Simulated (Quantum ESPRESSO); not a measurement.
A calculation with Quantum ESPRESSO 7.5 of TiSe (ASE script, structure from a POSCAR):

File run.py:

```python
import numpy as np
from ase.calculators.espresso import Espresso, EspressoProfile
from ase.io import read

atoms = read('POSCAR')

input_data = {
    'control': {'calculation': 'scf', 'prefix': 'pwscf', 'outdir': './tmp', 'tprnfor': True, 'tstress': True, 'disk_io': 'nowf'},
    'system': {'ecutwfc': 55.0, 'ecutrho': 440.0, 'nbnd': 15, 'occupations': 'smearing', 'smearing': 'fd', 'degauss': 0.00367493},
    'electrons': {'conv_thr': 4e-10, 'electron_maxstep': 120, 'mixing_beta': 0.5},
}
pseudopotentials = {'Ti': 'ti_pbe_v1.4.uspp.F.UPF', 'Se': 'Se_pbe_v1.uspp.F.UPF'}
profile = EspressoProfile(command='pw.x', pseudo_dir='pseudo')
dft = Espresso(profile=profile, input_data=input_data, pseudopotentials=pseudopotentials, kpts=(8, 8, 8), koffset=(0, 0, 0))
atoms.calc = dft

print(f'energy {atoms.get_potential_energy():.8f} eV')
print('forces (eV/A)')
print(np.round(atoms.get_forces(), 6))
print('stress (eV/A^3, Voigt)')
print(np.round(atoms.get_stress(), 8))
print(f'Fermi level {dft.get_fermi_level():.4f} eV')
```

The input POSCAR:

```
TiSe
1.0
    3.4034008100      0.0000000000      0.0000000000
    0.0000000000      3.4034008100      0.0000000000
    0.0000000000      0.0000000000      3.4034008100
Ti Se
1 1
Direct
    0.0000000000      0.0000000000      0.0000000000
    0.5000000000      0.5000000000      0.5000000000
```

Potentials or basis: SSSP 1.3 efficiency PBE.

Run with:

```console
$ OMP_NUM_THREADS=1 python run.py
```

The cell comes from a database or a generator and needn't be the stable form of this composition.

Question: Write the same calculation in another form: native input, structure typed inline.

Answer: As run:

pw.in

```
&CONTROL
  calculation = 'scf'
  prefix = 'pwscf'
  outdir = './tmp'
  pseudo_dir = './pseudo'
  tprnfor = .true.
  tstress = .true.
  disk_io = 'low'
/
&SYSTEM
  ibrav = 0
  nat = 2
  ntyp = 2
  ecutwfc = 55
  ecutrho = 440
  nbnd = 15
  occupations = 'smearing'
  smearing = 'fd'
  degauss = 0.00367493
/
&ELECTRONS
  conv_thr = 4d-10
  electron_maxstep = 120
  mixing_beta = 0.5
/
ATOMIC_SPECIES
Ti    47.8670 ti_pbe_v1.4.uspp.F.UPF
Se    78.9710 Se_pbe_v1.uspp.F.UPF
CELL_PARAMETERS angstrom
   3.4034008100    0.0000000000    0.0000000000
   0.0000000000    3.4034008100    0.0000000000
   0.0000000000    0.0000000000    3.4034008100
ATOMIC_POSITIONS crystal
Ti     0.0000000000    0.0000000000    0.0000000000
Se     0.5000000000    0.5000000000    0.5000000000
K_POINTS automatic
8 8 8 0 0 0
```

pp_density.in

```
&INPUTPP
  prefix = 'pwscf'
  outdir = './tmp'
  filplot = 'density.dat'
  plot_num = 0
/
&PLOT
  nfile = 1
  filepp(1) = 'density.dat'
  iflag = 3
  output_format = 6
  fileout = 'density.cube'
/
```

File pp_potential.in:

```
&INPUTPP
  prefix = 'pwscf'
  outdir = './tmp'
  filplot = 'potential.dat'
  plot_num = 11
/
&PLOT
  nfile = 1
  filepp(1) = 'potential.dat'
  iflag = 3
  output_format = 6
  fileout = 'potential.cube'
/
```

Potentials or basis: SSSP 1.3 efficiency PBE.

Launch:

```bash
$ OMP_NUM_THREADS=1 pw.x -in pw.in > pw.out
$ OMP_NUM_THREADS=1 pp.x -in pp_density.in > pp_density.out
$ OMP_NUM_THREADS=1 pp.x -in pp_potential.in > pp_potential.out
```

Both were run:

|  | ASE script, structure from a POSCAR | native input, structure typed inline |
| --- | --- | --- |
| Pressure | -14.3 GPa | -14.3 GPa |
| Band gap on the k mesh | none (metal or under the smearing width) | none (metal or under the smearing width) |

Keys that steer only the numerical path or the files written may differ.

Time and hardware: of two timed runs behind this (PBE single point; inputs of 2 atoms), the shorter needed 33 s of wall time and the longer 38 s, on one thread of AMD EPYC (Zen 3). The hosts were shared with other jobs.
